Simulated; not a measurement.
The system is PdS2.

```
Pd S
1.0
     3.51405    0.00000    0.00000
    -1.75703    3.04326    0.00000
     0.00000    0.00000    5.66889
Pd S
1 2
Direct
  0.00000 0.00000 0.00000
  0.33333 0.66667 0.25200
  0.66667 0.33333 0.74800
```

The cell comes from a database or a generator and needn't be the stable form of this composition.

Alike in all runs: program unnamed; functional r2SCAN; potentials or basis built-in PAW; cutoff 500 eV (not typed: the program's choice for these potentials); k mesh 6 × 6 × 4; occupations gaussian, width 0.05 eV.

Starts and where they ended:

```csv
start,free energy over the lowest (meV/atom),net moment (μB),site or absolute moments (μB),gap
"collinear spin, ferromagnetic start of up to 1 μB; fixed moment 1",143.8,1.00,Pd +0.26; S +0.28,-
"collinear spin, program default start",0.0,0.00,-,0.36 eV
"collinear spin, ferromagnetic start of up to 0.5 μB",0.0,0.00,absolute 0.00,0.36 eV
```

Runs with fixed or held moments lie higher by the price of the constraint. A still lower state may exist.

Caveats: the magnetic or orbital state may not be the lowest; the cell is far from rest, so the order of the states can change on relaxing; forces of over 1 eV/Å show positions far from the minimum, so gaps and moduli don't describe the material at rest (some runs); the starting moments weren't kept (some runs); the total moment is fixed, so each spin has its own Fermi level (some runs).

Cost: 3 timed runs behind this (r2SCAN single point; inputs of 3 atoms) took 2.3 to 5.1 s of wall time each, on 2 threads of Intel Xeon 6975P-C (Granite Rapids). Launch command: `dft run input.yaml --threads 2 --pin off --max-ram 5632MiB --backend cpu --events-out ev --progress --plain --runs-dir out`. The hosts were shared, so the times are rough. The program was a development build.
